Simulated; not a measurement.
# Relaxing chromium (dhcp)

Level of theory: DFT, PBEsol, plane waves (420 eV) with PAW, scalar-relativistic. (PAW data from PBE, frozen cores regenerated.)

k-point mesh 14×14×4, Fermi-Dirac smearing 0.05 eV, starting moments 1.50 ×4 μB. Cell and atoms relax.

Starting structure:

```
CELL_PARAMETERS angstrom
2.56926 0.00000 0.00000
-1.28463 2.22504 0.00000
0.00000 0.00000 8.39120
ATOMIC_POSITIONS crystal
Cr 0.00000 0.00000 0.00000
Cr 0.00000 0.00000 0.50000
Cr 0.33333 0.66667 0.25000
Cr 0.66667 0.33333 0.75000
```

Task: What cell does the relaxation end in?

Result: P6_3/mmc with a = 2.468 Å, c = 8.696 Å (c/a = 3.523); 11.47 Å³ per atom against 11.99 at the start (-4.3 %).

Task: How much energy does the relaxation gain?

Result: 42.0 meV per atom.

Task: Which magnetic state does it end in?

Result: non-magnetic.

The PBEsol relaxation behind this (4 atoms in its input) took 43 s of wall time on 2 threads of Intel Xeon 6975P-C (Granite Rapids). The host was shared with other jobs. The program was a development build.
